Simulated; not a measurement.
## Energy ranking of Si5C structures

Computed with DFT PBE, scalar-relativistic, plane waves, PAW. Settings: cutoff 420 eV, Γ-centred meshes spaced at most about 0.3 Å⁻¹, and about 0.25 Å⁻¹ or finer for metals (2π included), Gaussian smearing. Cells run with spin keep no moment; the others have no spin polarisation.

Formation energies are uncorrected and refer to the elements' standard structures at the same level.

These are static total energies at zero pressure. The comparison covers the computed candidates alone. No dispersion correction is applied, so the spacing and binding between layers, chains or molecules are poorly described (P-6m2 at 20.4 Å³/atom), and this can change margins and order among such cells. The reference form of C is held partly by dispersion forces, which this level lacks.

Invented guesses were relaxed alike, and ends that match in structure were merged. ΔE counts from the first row. Coordination counts Si atoms around C (those within 1.25 times the shortest such distance or 1.15 times the sum of covalent radii, 1.27 where that leaves under three; a plus sign parts nearer from farther groups; the shortest distance is added where it exceeds 1.18 times the sum of covalent radii). The ends were matched against large subsets of the Crystallography Open Database and the Materials Project, so a missing match doesn't prove that a structure is unreported.

```tsv
#	reached from	type and space group	atoms	Å³/atom	coordination	ΔE (meV/atom)	gap on mesh (eV)	in databases
1	a relaxed cell, shaken at random and relaxed again	P2_1 (No. 4)	12	15.2	C 4	0	0.00	no match
2	BaBi5 type (P2/m), changed on relaxing	Pmmm (No. 47)	6	14.4	C 2	138	0.00	no match
3	Si/C ordered on a cell of C	P-6m2 (No. 187)	6	20.4	C 3	159	0.00	no match
4	Si and C ordered on hcp sites	P-6m2 (No. 187)	6	12.9	C 6	228	0.00	no match
5	Si and C ordered on fcc sites	Cmmm (No. 65)	6	13.3	C 4	322	0.00	no match
6	random cell	P6/mmm (No. 191)	6	13.4	C 8 from 2.4 Å	435	0.00	no match
7	Si and C ordered on fcc sites	P4/mmm (No. 123)	6	12.6	C 8 from 2.3 Å	509	0.00	no match
8	Si and C ordered on hcp sites	P-62m (No. 189)	6	12.9	C 12 from 2.6 Å	688	0.00	no match
9	PrNi5 type (P6/mmm)	P6/mmm (No. 191)	6	15.1	C 6+12 from 2.7 Å	967	0.00	no match
10	LuCu5 type (F-43m)	F-43m (No. 216)	6	14.4	C 16 from 2.9 Å	985	0.00	no match
```

The lowest: Space group P2_1 (No. 4), monoclinic, a = 5.370 Å, b = 4.878 Å, c = 6.961 Å, β = 90.1°. Si on its first site is surrounded by 5 Si at 2.41–2.52 Å and 1 Si at 2.73 Å; Si on its second site is surrounded by 1 C at 1.92 Å and 4 Si at 2.41–2.57 Å; Si on its third site is surrounded by 5 Si at 2.41–2.57 Å, 1 Si at 2.73 Å and 2 Si at 2.95–3.02 Å; Si on its fourth site has 1 C at 1.91 Å, 2 Si at 2.43–2.47 Å, 1 Si at 2.87 Å and 1 Si at 3.02 Å; C has 4 Si at 1.89–1.92 Å; 1 more site not described. Its energy over the elements is +0.41 eV/atom. It can't be a ground state, since the elements alone are lower. An observed structure of this formula, if there is one, may be missing.

```xyz
12
Lattice="5.3704 0.0000 0.0000 0.0000 4.8780 0.0000 -0.0107 0.0000 6.9610" Properties=species:S:1:pos:R:3 pbc="T T T"
Si    5.3527    3.7156    3.7026
Si    4.6679    1.9006    1.0438
Si    0.0070    1.2765    3.2584
Si    0.6918    4.3396    5.9171
Si    5.3287    4.2998    1.2493
Si    0.0310    1.8607    5.7117
Si    3.0693    3.4244    4.5901
Si    2.8737    4.0284    0.8922
Si    2.2904    0.9854    2.3709
Si    2.4860    1.5894    6.0688
C     2.5918    4.5820    6.0371
C     2.7679    2.1430    0.9239
```

The second: Space group Pmmm (No. 47), orthorhombic, a = 3.360 Å, b = 3.499 Å, c = 7.369 Å. Si on a site of symmetry mm2 is surrounded by 6 Si at 2.40–2.51 Å; around Si on a second site of symmetry mm2 lie 1 C at 1.86 Å and 4 Si at 2.51 Å; Si on a site of symmetry mmm has 4 C at 2.43 Å and 2 Si at 2.49 Å; C has 2 Si at 1.86 Å and 4 Si at 2.43 Å. Counting Si atoms around C, the first has C 4 and the second has C 2. The first and the second both hold Si–Si bonds in all directions. Shaken at random and relaxed again, row 9 falls into row 1, 0.97 eV/atom lower, so it is a saddle point or a shallow minimum. Cells without such a test can be saddle points.

```cif
data_structure
_symmetry_space_group_name_H-M 'P 1'
_symmetry_Int_Tables_number 1
_cell_length_a 3.3603
_cell_length_b 3.4985
_cell_length_c 7.3692
_cell_angle_alpha 90.000
_cell_angle_beta 90.000
_cell_angle_gamma 90.000
_cell_volume 86.63
loop_
_atom_site_label
_atom_site_type_symbol
_atom_site_fract_x
_atom_site_fract_y
_atom_site_fract_z
_atom_site_occupancy
Si1 Si 0.50000 0.50000 0.33749 1
Si2 Si 0.00000 0.00000 0.25190 1
Si3 Si 0.50000 0.50000 0.66251 1
Si4 Si 0.00000 0.00000 0.74810 1
Si5 Si 0.50000 0.50000 0.00000 1
C1 C 0.00000 0.00000 0.00000 1
```

Some types were kept out of the candidates beforehand, so the set may lack a known form.
